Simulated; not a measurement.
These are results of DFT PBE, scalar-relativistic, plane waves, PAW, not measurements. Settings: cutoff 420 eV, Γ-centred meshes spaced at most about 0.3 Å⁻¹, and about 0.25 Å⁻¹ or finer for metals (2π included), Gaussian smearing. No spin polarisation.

All energies are static (0 K, no zero-point motion).

Task: Which of these relaxed structures of Te2O is the lowest in energy?
A.

```
Te O
1.0
     4.93627    0.00000    0.00000
    -2.46813    4.27493    0.00000
     0.00000    0.00000    3.11485
Te O
2 1
Direct
  0.33333 0.66667 0.50000
  0.66667 0.33333 0.50000
  0.00000 0.00000 0.00000
```

B.

```
Te O
1.0
     1.88322    1.08728    6.26852
    -1.88322    1.08728    6.26852
     0.00000   -2.17456    6.26852
Te O
2 1
Direct
  0.24279 0.24279 0.24279
  0.47070 0.47070 0.47070
  0.95320 0.95320 0.95320
```

Result: B. The other, A, lies 0.82 eV/atom higher. Forms: B R3m; A P6/mmm. Counting O atoms around Te (those within 1.25 times the shortest such distance or 1.15 times the sum of covalent radii, 1.27 where that leaves under three; a plus sign parts nearer from farther groups; the shortest distance is added where it exceeds 1.18 times the sum of covalent radii; a slash parts the counts of unlike sites): B has Te 3/3+3 from 3.5 Å; A has Te 6 from 3.2 Å. B and A both hold Te–Te nets. Both come from invented guesses. The lowest form computed isn't among them: it has space group P4/nmm (No. 129), 26.8 Å³/atom and lies 16 meV/atom below the best shown.

No dispersion correction is applied, so the spacing and binding between layers, chains or molecules are poorly described (R3m), and this can change margins and order among such cells. These runs have no spin–orbit coupling, which can matter for Te. O stands nearly free of neighbours here, and without spin polarisation the energy of such atoms comes out too high. Cells relaxed within their symmetry can be saddle points. Some candidate types were left out of the draw beforehand, so a known form may be missing.
